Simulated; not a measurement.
# LaAs: input and output

The input, for the program (plane waves, PAW):

```yaml
crystal:
  lattice:
    - [0.14570399, 3.04916388, 3.07467281]
    - [3.11325479, 0.10006265, 3.12031415]
    - [3.09251803, 3.07406747, 0.1207994]
  atoms:
    - { symbol: La, position: [0.484684, 0.573315, 0.438829] }
    - { symbol: As, position: [0.938598, 0.006588, 0.078388] }
kpoints:
  mp_grid: { grid: [5, 5, 5], shift: [0.0, 0.0, 0.0] }
magnetization:
  spin_polarized: false
scf:
  occupations: { method: fermi_dirac }
  lower_state_search: "off"
  max_iter: 200
hamiltonian:
  pseudopotentials: { kind: paw }
  xc: r2scan
basis:
  ecutwfc: 500
  fft_grid_basis: typed
output:
  forces: true
  stress: true
  eigenvalues: true
  bader: true
  populations: true
  elf: true
  write_potential: true
  volumetric_format: npy
  dos:
    e_range: [-12, 8]
    de: 0.05
    projected: { site_lists: { As: [As], La: [La] } }
checkpoint:
  read: saved_state
```

The saved state is an earlier solution for the same cell, perhaps on another mesh. 

Output (shortened):

```
La: projections on atomic orbitals take those of the free atom [Kr 4d10] 4f0 5s2 5p6 5d1 6s2, of charge +0.00 (hamiltonian.pseudopotentials.projection_atoms); the dataset's partial waves leave at most 1.9e-5 of an orbital's norm unspanned inside its sphere
Pseudopotentials: kind: paw
Pseudopotential: La, paw, valence charge 11, recommended cutoff 500 eV (meta_gga), La.paw
Pseudopotential: As, paw, valence charge 15, recommended cutoff 500 eV (meta_gga), As.paw
Functional definition: r2SCAN
  exchange = r2scan_x(k0 = k0, k1 = k1, a1 = a1)
  correlation = r2scan_c
Crystal: 2 atoms, lattice volume = 55.355 Å³
Basis set: ecut = 500 eV, 1401 PW (Γ), exchange–correlation on 128×144×128 points (64 copies of the dense FFT grid, shifted against one another)
Bands: 17, of which v1, the nominal top of the filled ones, is band 13 counted from 1 (12 counted from 0)
Symmetry: 1 space group operations
Space group: P1 (ITA 1), of the structure as read, at distance tolerance 3.8e-5 Å
k-points: 63 of 125 (time reversal used)
Initial density: read from a saved state, or passed on in memory by an earlier SCF of this step, an earlier step, the calling program or the single point that the run made first
Functional: x = r2scan, c = r2scan; τ floored in thin density (d = 2e-4 eV/Å³)
SCF iter   1: F=-11132.3418 eV  Δρ=5.15e-4  dr2=8.86e-5  dr2_τ=5.96e-4
SCF iter   2: F=-11132.3420 eV  Δρ=2.49e-4  dr2=1.66e-5  dr2_τ=4.28e-6
SCF iter   3: F=-11132.3420 eV  Δρ=1.16e-4  dr2=2.86e-6  dr2_τ=8.50e-7
SCF iter   4: F=-11132.3420 eV  Δρ=2.24e-5  dr2=1.74e-7  dr2_τ=2.85e-8
SCF iter   5: F=-11132.3420 eV  Δρ=5.11e-6  dr2=8.73e-9  dr2_τ=4.95e-10
Free energy (F): -11132.3420 eV
Harris-Foulkes:  -11132.3420 eV  (|F-HF|=1.15e-8)
Internal energy: -11132.3418 eV  (E = F + TS)
E sigma→0 (E₀):  -11132.3419 eV
Entropy (-TS):   -0.0002 eV (-0.076 meV/atom)
Fermi energy:    10.9820 eV
--- Per-component energies (eV) ---
  E_band       = -263.4784
  E_kinetic    = 300.0567
  E_local      = -2216.5662  (includes V_loc(G=0)·N_el)
  E_nonlocal   = -576.2008
  E_hartree    = 1153.5625
  E_xc         = -209.1675
  E_vxc        = -248.2582  (∫ρ·V_xc dr)
  E_paw        = -7285.1032  (= ΣΔE_a)
  E_vpaw       = 157.8875  (= ΣTr[D̂ρ^β])
  E_aug_tail   =  0.0000  (compensation charges beyond the density's cutoff)
  E_vtau       = 12.4754  (kinetic-family band-sum trace: ∫τ·v_τ [+ j·A + Jᵃ·Aᵃ] dr)
  E_ewald      = -2297.5345
  E_core_change = -1.3889  (= ΣΔE_core)
  E_smearing   = -0.0002  (= −TS)
--- Forces (eV/Å), atoms counted from 1 ---
  atom   1  La     0.7525     1.3546    -1.4832
  atom   2  As    -0.7524    -1.3546     1.4831
--- Stress (GPa, compression-positive) ---
        7.0098      -2.8968       0.6700
       -2.8968      11.1174       2.1566
        0.6700       2.1566      11.6768
  P = ⅓ Tr σ = 9.9346 GPa (99.346 kbar)
--- Bader charges: 2 sites ---
  site symbol  charge [e]  shift [e]
     0     La      1.5881     0.0000
     1     As     -1.5881     0.0000
```

Absolute energies hang on the potentials; compare differences alone.

Origin: a known structure type with other elements, at an estimated volume, so it need not be a known compound. Caveats: atoms or cell far from equilibrium; f levels without a U or exact exchange are poorly placed.

The run behind this (2 atoms in its input) took 25 s of wall time on one thread (processor not recorded). The program was a development build.
